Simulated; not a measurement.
# Cu (fcc type): a single-point run

Wanted: a converged single-point run for Cu (fcc type), and a check of what comes out.

Method: DFT, PBEsol, PAW with other files of the program's library (level accurate), scalar-relativistic.

## 1. The system as given

Symmetry: Fm-3m, No. 225, cubic system. The conventional cell has a = 2.731 Å, b = 2.731 Å, c = 2.731 Å, α = 90.00°, β = 90.00°, γ = 90.00°. Cu (site symmetry m-3m) is surrounded by 12 Cu at 1.93 Å.

As a file:

```cif
data_structure
_symmetry_space_group_name_H-M 'Fm-3m'
_symmetry_Int_Tables_number 225
_cell_length_a 2.7310
_cell_length_b 2.7310
_cell_length_c 2.7310
_cell_angle_alpha 90.000
_cell_angle_beta 90.000
_cell_angle_gamma 90.000
_cell_volume 20.37
loop_
_atom_site_label
_atom_site_type_symbol
_atom_site_symmetry_multiplicity
_atom_site_Wyckoff_symbol
_atom_site_fract_x
_atom_site_fract_y
_atom_site_fract_z
_atom_site_occupancy
Cu1 Cu 4 a 0.00000 0.00000 0.00000 1
```

## 2. The run

Input file input.yaml:

```yaml
crystal:
  lattice:
    - [0.0, 1.3654909794, 1.3654909794]
    - [1.3654909794, 0.0, 1.3654909794]
    - [1.3654909794, 1.3654909794, 0.0]
  atoms:
    - { symbol: Cu, position: [0.0, 0.0, 0.0] }
kpoints:
  mp_grid: { grid: [1, 1, 1] }
scf:
  occupations: { method: fermi_dirac, width: 0.1 }
  max_iter: 50
hamiltonian:
  xc: pbesol
  pseudopotentials: { kind: paw, level: accurate }
output:
  forces: true
  stress: true
  eigenvalues: true
```

The run is started by

```console
dft run input.yaml --threads 1 --pin off --max-ram 2048MiB --backend cpu --events-out ev --progress --plain --runs-dir out
```

Q: Will this input give a usable result? If not, why, and what should change?

The program finished normally. It gives a pressure of 1053 GPa, which is large; a structure far from rest gives such values too, whatever the setting.

Look at the input: kpoints.mp_grid.grid is [1, 1, 1]. The zone is sampled at a single point, which suits only large cells or molecules.

Run again and compare: set kpoints.mp_grid.grid to [18, 18, 18].

Cost: of two timed runs behind this, the shorter took 0.29 s of wall time and the longer 2 s, on one thread of Intel Xeon 6975P-C (Granite Rapids). The hosts were shared, and the program was a development build.
